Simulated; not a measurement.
Zincblende CsI, relaxed with r2SCAN: the symmetry is F-43m (No. 216, cubic); a = 8.742 Å in the conventional setting, 83.51 Å³ an atom. Cs is surrounded by 4 I at 3.79 Å; I is surrounded by 4 Cs at 3.79 Å. One-shot G0W0@PBE in a plane-wave code on a 4×4×4 mesh (contour deformation, no spin-orbit coupling), from a PBE gap of 3.718 eV over the mesh points (the G0W0 gap is indirect on the mesh); the number N of bands summed and the screening cutoff rise together. Simulation only: spin-unpolarised, and no claim that this is the phase found in nature.

```
  N  cutoff (eV)  1000/N  G0W0 gap (eV)
284           80   3.521          5.985
641          140   1.560          6.145
```

**Question.** Lay a straight line in 1000/N through these rows.

**Answer.** The slope is -0.0816 eV per unit of 1000/N and the intercept 6.272 eV.

**Question.** Predict the gap at N = 1167 (210 eV).

**Answer.** 6.272 + (-0.0816) × 0.857 = 6.202 eV; the run gives 6.206 eV, +0.004 eV from the line.

**Question.** With that run's result added, what limit do the last two rows suggest?

**Answer.** Their slope is (6.206 − 6.145)/(0.857 − 1.560) = -0.0868, which meets 1/N = 0 at 6.28 eV, against 6.272 eV from the first line. The two lines nearly agree; the k mesh isn't extrapolated.

No spin-orbit coupling is included; it can move band edges with weight on the heavy atoms by tenths of an eV.

Cost: 3 timed runs behind this (inputs of 2 atoms) took 46 s to 26 min of wall time each, on 2 threads of Intel Xeon 6975P-C (Granite Rapids). Launch command: `dft run input.yaml --threads 2 --pin off --max-ram 3686MiB --backend cpu --events-out ev --progress --plain --runs-dir out`. The hosts were shared, and the program was a development build.
